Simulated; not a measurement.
zincblende-structured LaAs

Level of theory: DFT, PBE, scalar-relativistic, no spin polarisation; plane waves to 420 eV with PAW datasets, 10×10×10 k-mesh, Gaussian smearing of 0.05 eV; PAW files: the program's generated set soft_2.

```xyz
2
Lattice="0.0000 3.4042 3.4042 3.4042 0.0000 3.4042 3.4042 3.4042 0.0000" Properties=species:S:1:pos:R:3 pbc="T T T"
La    0.0000    0.0000    0.0000
As    1.7021    1.7021    1.7021
```

This is a trial structure; measured cells of the compound in the Crystallography Open Database are in space group Fm-3m (rock salt).

The cell is relaxed to zero pressure at this level.

The cell has space group F-43m (read at 0.01 Å). In it the stress is 0.00, 0.00, 0.00, 0.00, 0.00, 0.00 GPa and the largest force component 0.000 eV/Å. Each change below starts from this cell, without further relaxation. Stress is in GPa, positive in compression, in the order xx, yy, zz, yz, xz, xy; energies are counted from the cell above.

Problem. What happens when atom 2 (As) is moved by 0.02 Å along y?

Solution. The energy changes by 0.9 meV per cell, and the force on it along the shift is -0.092 eV/Å (−F/u = 4.60 eV/Å²). Stress: 0.01, 0.00, 0.01, 0.00, -0.27, 0.00.
| atom | Fx (eV/Å) | Fy | Fz |
| --- | --- | --- | --- |
| La1 | 0.000 | 0.092 | 0.000 |
| As2 | 0.000 | -0.092 | 0.000 |

Problem. What happens when atom 1 (La) is moved by 0.02 Å along z?

Solution. The energy changes by 0.9 meV per cell, and the force on it along the shift is -0.092 eV/Å (−F/u = 4.60 eV/Å²). Stress: 0.01, 0.01, 0.00, 0.00, 0.00, 0.27.
```tsv
atom	Fx (eV/Å)	Fy	Fz
La1	0.000	0.000	-0.092
As2	0.000	0.000	0.092
```

Problem. What stress follows from an engineering strain of 3 % in xx, atoms carried along?

Solution. -1.32, -1.12, -1.12, 0.00, 0.00, 0.00 GPa; the energy changes by 9.7 meV per cell. The gap on the mesh goes from 1.46 eV to 1.42 eV.
The change of the stress over the strain gives a clamped-atom stiffness of about 44 GPa for this component, a secant value that lies under the elastic constant in tension and over it in compression, by several per cent for each per cent of strain.
In a harmonic crystal the energy would rise by V(½Cε² − σ₀ε), with σ₀ the stress of the unstrained cell, = 9.7 meV, which matches.

Problem. What stress follows from an engineering strain of -2 % in xz, atoms carried along?

Solution. 0.02, 0.02, 0.02, 0.00, 0.55, 0.00 GPa; the energy changes by 2.7 meV per cell.
```tsv
atom	Fx (eV/Å)	Fy	Fz
La1	0.000	-0.134	0.000
As2	0.000	0.134	0.000
```
The change of the stress over the strain gives a clamped-atom stiffness of about 27 GPa for this component.
In a harmonic crystal the energy would rise by V(½Cε² − σ₀ε), with σ₀ the stress of the unstrained cell, = 2.7 meV, which matches.

Problem. All atoms and the cell are disturbed at random:
```xyz
2
Lattice="0.0868 3.3857 3.3987 3.4952 0.0453 3.4403 3.4874 3.4195 0.0530" Properties=species:S:1:pos:R:3 pbc="T T T"
La    0.0010    0.0894   -0.0767
As    1.7664    1.6232    1.7997
```
Give the energy change, the stress and the forces.

Solution. 127.2 meV per cell; stress 0.90, 0.30, 0.48, -0.54, 1.82, -2.77 GPa. The gap on the mesh goes from 1.46 eV to 1.38 eV.
```tsv
atom	Fx (eV/Å)	Fy	Fz
La1	0.329	-0.648	0.882
As2	-0.329	0.648	-0.882
```

Problem. All atoms and the cell are disturbed at random:
```xyz
2
Lattice="0.0225 3.3938 3.3954 3.3440 -0.0153 3.4332 3.3522 3.4398 -0.0235" Properties=species:S:1:pos:R:3 pbc="T T T"
La    0.0381   -0.1432    0.0584
As    1.6415    1.8478    1.6429
```
Give the energy change, the stress and the forces.

Solution. 225.7 meV per cell; stress 2.04, 0.66, 2.05, 1.08, -4.22, 0.89 GPa. The gap on the mesh goes from 1.46 eV to 1.29 eV.
```
atom  Fx (eV/Å)      Fy      Fz
 La1     -0.160   1.308  -0.210
 As2      0.160  -1.308   0.210
```

Kohn–Sham gaps of semilocal functionals lie under measured ones, often by a third or more. Spin–orbit coupling, which matters for such heavy elements, is left out.

Run times: 7 timed runs behind this (PBE single point; inputs of 2 atoms) took 6.5 to 30 s of wall time each (median 15 s), on 2 threads of Arm Neoverse V2. Launch command: `dft run input.yaml --threads 2 --pin off --max-ram 2662MiB --backend cpu --events-out ev --progress --plain --runs-dir out`. The hosts were shared, and the program was a development build.
